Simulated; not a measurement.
**Mg started at a second open point in β-Si3N4, 43 atoms, charge 0 (first site at 0.879, 0.486, 0.417 in fractions of the cell)**

All numbers come from an electronic-structure code (PAW, plane waves, no spin–orbit coupling) at the single k point (¼, ¼, ¼) without its symmetry partners. The atoms were relaxed with PBEsol in a fixed cell; other functionals are single points on those atoms unless said otherwise. The valence top and gap of the host come from its small cell on a dense mesh, with the band extrema sought between the mesh points, lined up by the mean potential, PBEsol gap 4.19 eV, r²SCAN gap 4.98 eV.

Cell: a = 7.625 Å, b = 7.625 Å, c = 8.731 Å, α = 90.00°, β = 90.00°, γ = 120.00°.

Nearest atoms after relaxation, from the placed atom (for vacancies from the middle of the vacant sites): N at 1.89 Å, N at 1.96 Å, N at 2.01 Å, N at 2.19 Å, Si at 2.35 Å, N at 2.43 Å, Si at 2.48 Å, Si at 2.53 Å.

Chemical potentials μ are those of reference phases of the elements at zero temperature by the same functional (the usual solids, diamond for C, grey Sn, and the molecules H2, N2, O2, F2, Cl2, Br2 and S8).

| functional | E(defect) − E(host) − Σ nμ + q·E_VBM (eV) | monopole (eV) | alignment (eV) | formation energy at E_F = VBM (eV) | moment (μB) | wall time, shared host |
| --- | --- | --- | --- | --- | --- | --- |
| PBEsol | 7.47 | 0.00 | 0.00 | 7.47 | 0 (no spin) | 100 s on NVIDIA H100 (relaxation) |

Problem. Estimate the formation energy and moment that r²SCAN gives on these atoms.

Solution. 8.01 eV at E_F = VBM, moment 0 (no spin).

r²SCAN one-electron levels near the gap (the ten most localised at most), from the host's valence top:

| level (eV) | spin | filling | atoms sharing it | element of the atom with most weight |
| --- | --- | --- | --- | --- |
| 1.98 | both | 2.00 | 7.1 | Si |
| 5.11 | both | 0.00 | 28.6 | spread |
| 5.25 | both | 0.00 | 26.6 | spread |

All elements are taken at their own reference at once; growth conditions shift these energies, within the limits that competing phases set.

One k point and a cell of this size can leave errors of several tenths of an eV in such numbers.

Inserting neutral Mg at this site is very costly, at 7.47 eV with PBEsol and 8.01 eV with r²SCAN. As only Mg is added, and its reference is the metal, any Mg-poorer condition would raise the cost further. Crowding is a likely contributor: the closest N, at 1.89 Å, is nearer than in typical Mg nitrides, and Si at 2.35 Å is much closer than in magnesium silicide.

The electronic part of the cost probably comes from the two Mg 3s electrons, for which the filled bonding states of the nitride have no room. They appear to occupy the level at 1.98 eV, somewhat below the middle of the gap, whose largest weight is on Si rather than Mg. This suggests a Mg²⁺-like ion beside a locally reduced Si centre, perhaps with a weakened Si–N bond, rather than a neutral Mg atom in a void. Such a filled level would fit a deep donor, but only positive charge states could show whether ionisation makes the interstitial competitive when the Fermi level is low.
